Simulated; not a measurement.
Theory: DFT PBE, scalar-relativistic, plane waves, PAW. Several structures of Si4IrPd were relaxed, and the powder pattern of one of them was computed from 10° to 70° in 2θ (λ = 1.5406 Å; lines under 1 % are left out).

Cu Kα1 powder pattern (kinematic, no thermal factors).
| 2θ (°) | relative intensity |
| --- | --- |
| 21.91 | 100 |
| 22.64 | 17 |
| 31.18 | 46 |
| 33.26 | 9 |
| 38.88 | 20 |
| 40.19 | 74 |
| 44.68 | 23 |
| 46.23 | 47 |
| 50.30 | 44 |
| 50.66 | 2 |
| 53.47 | 2 |
| 56.82 | 20 |
| 60.69 | 4 |
| 61.64 | 20 |
| 63.20 | 5 |
| 65.03 | 3 |
| 69.52 | 3 |
| 69.82 | 3 |
| 69.83 | 5 |

Question: Which structure gives it?
A.

Space group I4_1/amd:1 (No. 141). a = 5.759 Å, b = 5.759 Å, c = 11.478 Å, α = 90.00°, β = 90.00°, γ = 90.00°
| atom | site | symmetry | x | y | z |
| --- | --- | --- | --- | --- | --- |
| Si | 16f | .2. | 0.2500 | 0.2539 | 0.3750 |
| Pd | 4b | -4m2 | 0.5000 | 0.0000 | 0.2500 |
| Ir | 4a | -4m2 | 0.0000 | 0.5000 | 0.2500 |

B.

Space group P4/mmm (No. 123). a = 4.084 Å, b = 4.084 Å, c = 5.703 Å, α = 90.00°, β = 90.00°, γ = 90.00°
```json
{"atom": "Si", "site": "4i", "symmetry": "2mm.", "x": "0.0000", "y": "0.5000", "z": "0.7538"}
{"atom": "Pd", "site": "1d", "symmetry": "4/mmm", "x": "0.5000", "y": "0.5000", "z": "0.5000"}
{"atom": "Ir", "site": "1a", "symmetry": "4/mmm", "x": "0.0000", "y": "0.0000", "z": "0.0000"}
```

C.

Space group I422 (No. 97). a = 5.732 Å, b = 5.732 Å, c = 5.383 Å, α = 90.00°, β = 90.00°, γ = 90.00°
| atom | site | symmetry | x | y | z |
| --- | --- | --- | --- | --- | --- |
| Si | 8j | ..2 | 0.1470 | 0.6470 | 0.2500 |
| Pd | 2b | 422 | 0.0000 | 0.0000 | 0.5000 |
| Ir | 2a | 422 | 0.0000 | 0.0000 | 0.0000 |

Answer: C. Its strongest line, at 2θ = 21.91°, has d = λ/(2 sin θ) = 4.053 Å and is the (1 1 0) reflection of the conventional I422 cell with a = 5.732 Å, c = 5.383 Å. The others have their strongest lines at 26.8° (A); 26.8° (B).

The cells needn't be stable.
